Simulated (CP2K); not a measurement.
# PtS (Fm-3m) in CP2K: a series of runs, part 2 of 2

CP2K 2026.2.

### 3 Single point, BLYP

pts_scf.inp

```
&GLOBAL
  PROJECT pts_scf
  RUN_TYPE ENERGY_FORCE
  PRINT_LEVEL LOW
&END GLOBAL
&FORCE_EVAL
  METHOD QS
  STRESS_TENSOR ANALYTICAL
  &DFT
    BASIS_SET_FILE_NAME BASIS_MOLOPT_UZH
    POTENTIAL_FILE_NAME POTENTIAL_UZH
    &MGRID
      CUTOFF 675
      REL_CUTOFF 60
      NGRIDS 5
    &END MGRID
    &QS
      METHOD GPW
      EPS_DEFAULT 1.0E-9
    &END QS
    &KPOINTS
      SCHEME MONKHORST-PACK 9 9 9
      GAMMA_CENTERED T
      SYMMETRY T
      SYMMETRY_BACKEND SPGLIB
    &END KPOINTS
    &SCF
      SCF_GUESS ATOMIC
      EPS_SCF 1.0E-6
      MAX_SCF 100
      ADDED_MOS 13
      CHOLESKY OFF
      EPS_EIGVAL 1.0E-7
      &DIAGONALIZATION ON
        ALGORITHM STANDARD
      &END DIAGONALIZATION
      &MIXING ON
        METHOD BROYDEN_MIXING
        ALPHA 0.4
        BETA 1.5
        NBUFFER 8
      &END MIXING
      &SMEAR ON
        METHOD FERMI_DIRAC
        ELECTRONIC_TEMPERATURE [K] 580.226
      &END SMEAR
    &END SCF
    &XC
      &XC_FUNCTIONAL BLYP
      &END XC_FUNCTIONAL
    &END XC
    &PRINT
      &KPOINTS ON
      &END KPOINTS
      &MULLIKEN ON
      &END MULLIKEN
      &MO ON
        ENERGIES T
        OCCUPATION_NUMBERS T
        &EACH
          QS_SCF 0
        &END EACH
        ADD_LAST NUMERIC
      &END MO
    &END PRINT
  &END DFT
  &SUBSYS
    &CELL
      A 3.7724856429 0.0000000000 0.0000000000
      B 1.8862428214 3.2670684021 0.0000000000
      C 1.8862428214 1.0890228007 3.0802216290
      PERIODIC XYZ
    &END CELL
    &COORD
      SCALED
      Pt  0.5000000000 0.5000000000 0.5000000000
      S   0.0000000000 0.0000000000 0.0000000000
    &END COORD
    &KIND Pt
      BASIS_SET TZVP-MOLOPT-PBE-GTH-q18
      POTENTIAL GTH-PBE-q18
    &END KIND
    &KIND S
      BASIS_SET TZVP-MOLOPT-PBE-GTH-q6
      POTENTIAL GTH-PBE-q6
    &END KIND
    &PRINT
      &ATOMIC_COORDINATES ON
      &END ATOMIC_COORDINATES
      &CELL ON
      &END CELL
    &END PRINT
  &END SUBSYS
  &PRINT
    &FORCES ON
    &END FORCES
    &STRESS_TENSOR ON
    &END STRESS_TENSOR
  &END PRINT
&END FORCE_EVAL
```

Potentials or basis: POTENTIAL_UZH Pt GTH-PBE-q18, S GTH-PBE-q6; TZVP-MOLOPT-PBE-GTH basis.

The run is started by

```
OMP_NUM_THREADS=1 cp2k.psmp -i pts_scf.inp -o pts_scf.out
```

pts_scf.out:

```text

 CP2K| version string:                                       CP2K version 2026.2
 CP2K| Input file name                                               pts_scf.inp

 GLOBAL| Force Environment number                                              1
 GLOBAL| Basis set file name                                    BASIS_MOLOPT_UZH
 GLOBAL| Potential file name                                       POTENTIAL_UZH
 GLOBAL| MM Potential file name                                     MM_POTENTIAL
 GLOBAL| Coordinate file name                                      __STD_INPUT__
 GLOBAL| Method name                                                        CP2K
 GLOBAL| Project name                                                    pts_scf
 GLOBAL| Run type                                                   ENERGY_FORCE
 GLOBAL| FFT library                                                       FFTW3
[... 6 lines left out ...]
 GLOBAL| Total number of message passing processes                             1
 GLOBAL| Number of threads for this process                                    1
 GLOBAL| CPU model name                                                  UNKNOWN

 CELL| Volume [angstrom^3]:                                            37.963635
 CELL| Vector a [angstrom]:       3.772     0.000     0.000   |a| =     3.772486
 CELL| Vector b [angstrom]:       1.886     3.267     0.000   |b| =     3.772486
 CELL| Vector c [angstrom]:       1.886     1.089     3.080   |c| =     3.772486
 CELL| Angle (b,c), alpha [degree]:                                    60.000000
 CELL| Angle (a,c), beta  [degree]:                                    60.000000
 CELL| Angle (a,b), gamma [degree]:                                    60.000000
 CELL| Numerically orthorhombic:                                              NO
 CELL| Periodicity                                                           XYZ

 CELL_REF| Volume [angstrom^3]:                                        37.963635
 CELL_REF| Vector a [angstrom     3.772     0.000     0.000   |a| =     3.772486
 CELL_REF| Vector b [angstrom     1.886     3.267     0.000   |b| =     3.772486
 CELL_REF| Vector c [angstrom     1.886     1.089     3.080   |c| =     3.772486
 CELL_REF| Angle (b,c), alpha [degree]:                                60.000000
 CELL_REF| Angle (a,c), beta  [degree]:                                60.000000
 CELL_REF| Angle (a,b), gamma [degree]:                                60.000000
 CELL_REF| Numerically orthorhombic:                                          NO
 CELL_REF| Periodicity                                                       XYZ
[... 9 lines left out ...]
 TOTAL NUMBERS AND MAXIMUM NUMBERS

  Total number of            - Atomic kinds:                                   2
                             - Atoms:                                          2
                             - Shell sets:                                     2
[... 119 lines left out ...]
  Total charge density on r-space grids:       -0.0000000057
  Total charge density g-space grids:          -0.0000000057

  Overlap energy of the core charge distribution:               0.00000000000153
  Self energy of the core charge distribution:               -206.88326472754181
  Core Hamiltonian energy:                                     46.00259842754031
  Hartree energy:                                              44.41130437342823
  Exchange-correlation energy:                                -13.80633101714247
  Electronic entropic energy:                                  -0.00028905924017
  Fermi energy:                                                 0.32778935870633

  Total energy:                                              -130.27598200298200
  Total energy (extrapolated to T->0):                       -130.27583747336192

 MO| EIGENVALUES AND OCCUPATION NUMBERS FOR K POINT 1
 MO|
 MO|  Index      Eigenvalue [a.u.]        Eigenvalue [eV]             Occupation
 MO|      1              -3.259733             -88.701843               2.000000
 MO|      2              -1.594468             -43.387671               2.000000
 MO|      3              -1.594150             -43.379022               2.000000
 MO|      4              -1.594150             -43.379020               2.000000
 MO|      5              -0.152278              -4.143695               2.000000
 MO|      6               0.084009               2.286001               2.000000
[... 420 lines left out ...]
 MO|     24               1.232383              33.534835               0.000000
 MO|     25               1.241621              33.786219               0.000000
 MO| Sum:                                                              26.000000
 MO| E(Fermi):            0.327789 a.u.          8.919602 eV

 [... the levels of further k-points ...]

 !-----------------------------------------------------------------------------!
                     Mulliken Population Analysis

 #  Atom  Element  Kind  Atomic population                           Net charge
       1     Pt       1         17.837140                              0.162860
       2     S        2          6.162860                             -0.162860
 # Total charge                             24.000000                  0.000000

 !-----------------------------------------------------------------------------!

 ENERGY| Total FORCE_EVAL ( QS ) energy [hartree]           -130.275983509599456

 FORCES| Atomic forces [hartree/bohr]
 FORCES|   Atom     x               y               z               |f|
 FORCES|      1 -2.85244024E-13 -1.33604584E-14  7.10470092E-14   2.94262354E-13
 FORCES|      2 -2.15451459E-14  1.53278726E-14 -1.29983431E-14   2.94634335E-14
 FORCES| Sum    -3.06789170E-13  1.96741417E-15  5.80486661E-14
 FORCES| Total atomic force                                       3.12238872E-13

 STRESS| Analytical stress tensor [bar]
 STRESS|                        x                   y                   z
 STRESS|      x       -8.24044802142E+04  -6.15528047609E-01  -3.51288334920E-01
 STRESS|      y       -6.15528047609E-01  -8.24035021582E+04  -1.41941505156E-01
 STRESS|      z       -3.51288334920E-01  -1.41941505156E-01  -8.24034459788E+04
 STRESS| 1/3 Trace                                            -8.24038094504E+04
 STRESS| Determinant                                          -5.59553823278E+14

 STRESS| Eigenvectors and eigenvalues of the analytical stress tensor [bar]
 STRESS|                        1                   2                   3
 STRESS| Eigenvalues  -8.24048772221E+04  -8.24033500996E+04  -8.24032010295E+04
 STRESS|      x           0.872338084627     -0.156394931875     -0.463213656312
 STRESS|      y           0.416858871512     -0.257111513684      0.871849958865
 STRESS|      z           0.255450479255      0.953642645237      0.159093550571
```

Results:

- Free energy: -3544.9898 eV
- Pressure: -8.2 GPa
- Band gap on the k mesh: none (metal or under the smearing width)
- Mulliken charges: Pt +0.16; S -0.16 e

Caveat: Mulliken charges move with the basis; the potentials were made for another functional, which shifts forces and pressure; the basis of atomic orbitals isn't converged, which shifts pressures, moduli and gaps. Spin-orbit coupling is left out, which matters for the levels of Pt.
